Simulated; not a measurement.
An input:

```yaml
crystal:
  lattice:
    - [2.4935221926, 0.0, 0.0]
    - [-1.2467610963, 2.1594535637, 0.0]
    - [0.0, 0.0, 4.0277844638]
  atoms:
    - { symbol: Co, position: [0.3333333333, 0.6666666667, 0.25], spin: 1.69 }
    - { symbol: Co, position: [0.6666666667, 0.3333333333, 0.75], spin: 1.69 }
hamiltonian:
  xc: pbe
  pseudopotentials:
    kind: paw
    paw:
      Co: "pseudopotentials/Co.paw"
basis:
  ecutwfc: 420
  fft_grid_basis: typed
kpoints:
  mp_grid: { grid: [14, 14, 8], shift: [0, 0, 0] }
magnetization:
  spin_polarized: true
scf:
  occupations: { method: cold, width: 0.3 }
  lower_state_search: "off"
output:
  stress: true
```

and its output:

```
Engine: dft, x86_64-unknown-linux-gnu
Pseudopotentials: kind: paw
Pseudopotential: Co, paw, valence charge 17, recommended cutoff 420 eV (normal) 
Functional definition: PBE
  parameter kappa = 0.804
  parameter beta = 0.06672455060314922
  exchange = pbe_x(kappa = kappa, mu = beta*pi^2/3)
  correlation = pbe_c(beta = beta)
Crystal: 2 atoms, lattice volume = 21.688 Å³
Basis set: ecut = 420 eV, 403 PW (Γ)
Bands: 23, of which v1, the nominal top of the filled ones, is band 17 counted from 1 (16 counted from 0)
Symmetry: 24 space group operations
Space group: P63/mmc (ITA 194), of the structure as read, at distance tolerance 2.8e-5 Å
Magnetic group: BNS 194.263 (UNI 1493), of the structure as read, at distance tolerance 2.8e-5 Å
k-points: 120 of 1568
Non-local potential: Co, projectors of the file, l = 0: 3, l = 1: 2, l = 2: 3, l = 3: 1
PAW form: soft (Blöchl's): semilocal exchange-correlation on the pseudo side does not see the compensation charge
PAW one-centre angular grid: Co, 590 points (default); XC on 64 Gauss nodes
Initial density: superposition of atomic densities (chi_scale 0.1, normalization cell)
Starting moments: Σ|m| = 3.38 μB on 2 of 2 sites
Initial wavefunctions: pseudopotential atomic-orbital guess
Functional: x = pbe(κ = 0.804, μ = 0.2195149727645171), c = pbe(β = 0.06672455060314922)
iter 1 solved again at ethr=6.81e-4 eV; its pass at ethr=3.10e-3 eV (dr2=2.32e-1 eV) is discarded
SCF iter   1: F=—  HF=-10252.163751 eV  |F-HF|=—  |Δ(HF+E_count)|=         —  Δρ=6.24e-2 (↑2.04e-2 ↓6.24e-2)  dr2=2.32e-1  dr2_m=3.26e-1  M=3.257 μB ∫|m|=3.327 μB  β_m=1.00  ethr=6.81e-4  ⟨swp⟩=1.0  Hψ=27068  notcnv=0
SCF iter   2: F=—  HF=-10252.139873 eV  |F-HF|=—  |Δ(HF+E_count)|=   2.39e-2  S|Δr|=    0.00e0  Δρ=2.08e-2 (↑5.72e-3 ↓2.08e-2)  dr2=3.83e-2  dr2_m=3.13e-2  M=3.267 μB ∫|m|=3.487 μB  β_m=1.00  ethr=6.81e-4  ⟨swp⟩=1.8  Hψ=7462  notcnv=0
SCF iter   3: F=—  HF=-10252.170100 eV  |F-HF|=—  |Δ(HF+E_count)|=   3.02e-2  S|Δr|=    0.00e0  Δρ=4.99e-3 (↑2.80e-3 ↓4.99e-3)  dr2=3.95e-3  dr2_m=1.92e-3  M=3.257 μB ∫|m|=3.533 μB  β_m=1.00  ethr=1.13e-4  ⟨swp⟩=1.6  Hψ=7737  notcnv=0
SCF iter   4: F=—  HF=-10252.223295 eV  |F-HF|=—  |Δ(HF+E_count)|=   5.32e-2  S|Δr|=    0.00e0  Δρ=2.16e-3 (↑2.16e-3 ↓1.59e-3)  dr2=1.22e-3  dr2_m=6.48e-5  M=3.244 μB ∫|m|=3.544 μB  β_m=0.30  ethr=1.16e-5  ⟨swp⟩=2.0  Hψ=10181  notcnv=0
SCF iter   5: F=—  HF=-10252.258991 eV  |F-HF|=—  |Δ(HF+E_count)|=   3.57e-2  S|Δr|=    0.00e0  Δρ=1.60e-3 (↑1.60e-3 ↓9.29e-4)  dr2=5.02e-4  dr2_m=9.74e-5  M=3.241 μB ∫|m|=3.550 μB  β_m=0.30  ethr=3.59e-6  ⟨swp⟩=2.4  Hψ=8068  notcnv=0
Mixer restart at iter 5: flushing history
spin-set hold released at iteration 5 (site moments contracting): the magnetisation degrees of freedom join the quasi-Newton model from the next iteration; the mixer history was flushed
SCF iter   6: F=—  HF=-10252.276762 eV  |F-HF|=—  |Δ(HF+E_count)|=   1.78e-2  S|Δr|=    0.00e0  Δρ=1.12e-3 (↑1.12e-3 ↓6.53e-4)  dr2=7.24e-5  dr2_m=1.26e-4  M=3.240 μB ∫|m|=3.556 μB  β_m=0.65  ethr=1.48e-6  ⟨swp⟩=2.0  Hψ=7979  notcnv=0
SCF iter   7: F=—  HF=-10252.295350 eV  |F-HF|=—  |Δ(HF+E_count)|=   1.86e-2  S|Δr|=    0.00e0  Δρ=2.67e-3 (↑2.67e-3 ↓1.64e-3)  dr2=2.07e-3  dr2_m=6.47e-5  M=3.235 μB ∫|m|=3.572 μB  β_m=0.49  ethr=2.13e-7  ⟨swp⟩=3.0  Hψ=10902  notcnv=0
SCF iter   8: F=—  HF=-10252.294892 eV  |F-HF|=—  |Δ(HF+E_count)|=   4.58e-4  S|Δr|=    0.00e0  Δρ=9.99e-4 (↑6.20e-4 ↓9.99e-4)  dr2=2.08e-5  dr2_m=1.29e-4  M=3.240 μB ∫|m|=3.577 μB  β_m=0.74  ethr=2.13e-7  ⟨swp⟩=2.1  Hψ=10052  notcnv=0
SCF iter   9: F=—  HF=-10252.294932 eV  |F-HF|=—  |Δ(HF+E_count)|=   3.93e-5  S|Δr|=    0.00e0  Δρ=4.30e-4 (↑1.88e-4 ↓4.30e-4)  dr2=7.25e-6  dr2_m=1.89e-5  M=3.240 μB ∫|m|=3.580 μB  β_m=0.87  ethr=6.13e-8  ⟨swp⟩=2.0  Hψ=7717  notcnv=0
SCF iter  10: F=—  HF=-10252.294938 eV  |F-HF|=—  |Δ(HF+E_count)|=   6.19e-6  S|Δr|=    0.00e0  Δρ=3.44e-5 (↑1.18e-5 ↓3.44e-5)  dr2=7.17e-8  dr2_m=1.01e-7  M=3.239 μB ∫|m|=3.581 μB  β_m=0.94  ethr=2.94e-10  ⟨swp⟩=3.4  Hψ=22004  notcnv=0
SCF iter  11: F=-10252.294938 eV  HF=-10252.294938 eV  |F-HF|=1.57e-9  |Δ(HF+E_count)|=   3.86e-8  S|Δr|=    0.00e0  Δρ=3.31e-6 (↑1.15e-6 ↓3.31e-6)  dr2=1.79e-9  dr2_m=2.83e-10  M=3.239 μB ∫|m|=3.581 μB  ethr=2.11e-10  ⟨swp⟩=3.5  Hψ=15351  notcnv=0
SCF 1 converged in 11 iterations: F = -10252.294938 eV  dr2 = 1.79e-9
this state was not tested for a lower state beside it, because cold or Methfessel-Paxton smearing, or corrected tetrahedra, fill the levels in a way that the test cannot read (fill_not_monotonic; see scf.lower_state_search)
SCF converged after 11 iterations
Magnetization: 3.2391 μB (18.6195 up, 15.3805 down)
Absolute magnetization: 3.5826 μB (∫|ρ↑−ρ↓|, with the PAW one-centre terms)
Spin contamination: 0.0580 ħ² per cell (⟨S²⟩ above its minimum at these occupations)
Per-site moments (μB) at R_I (Å): [(1.698227957509568, 1.0211614668263853), (1.698227957509568, 1.0211614668263853)]
Free energy (F): -10252.294938 eV
Harris-Foulkes:  -10252.294938 eV  (|F-HF|=1.57e-9)
Internal energy: -10252.327747 eV  (E = F + TS)
E sigma→0 (E₀):  -10252.305874 eV
Entropy (-TS):   0.032809 eV (16.405 meV/atom)
Fermi energy:    18.696608 eV
--- Per-component energies (eV) ---
  E_band       = -487.350353
  E_kinetic    = 907.339194
  E_local      = -5663.685746  (includes V_loc(G=0)·N_el)
  E_nonlocal   = 908.273311
  E_hartree    = 2374.107564
  E_xc         = -318.038920
  E_vxc        = -410.411834  (∫ρ·V_xc dr)
  E_paw        = -3030.342317  (= ΣΔE_a)
  E_vpaw       = -977.084440  (= ΣTr[D̂ρ^β])
  E_aug_tail   = 0.000160  (compensation charges beyond the density's cutoff)
  E_ewald      = -5429.980993
  E_smearing   = 0.032809  (= −TS)
  E_closure    = 0.000000  (closes the sum)
  Σ components = -10252.294938   (vs F -10252.294938, Δ=0.00e0)
--- Stress (GPa, compression-positive) ---
       -0.072696       0.000000       0.000000
        0.000000      -0.072696       0.000000
        0.000000       0.000000       0.759638
  P = ⅓ Tr σ = 0.2047 GPa (2.047 kbar)
```

Launched by

```sh
dft run input.yaml --threads 1 --pin off --max-ram 3584MiB --backend cpu --events-out ev --progress --plain --runs-dir out
```

On 1 thread of Intel(R) Xeon(R) Platinum 8259CL CPU @ 2.50GHz (Skylake/Cascade Lake) (shared host) this took about 14 s of wall time and 14 s of CPU time.
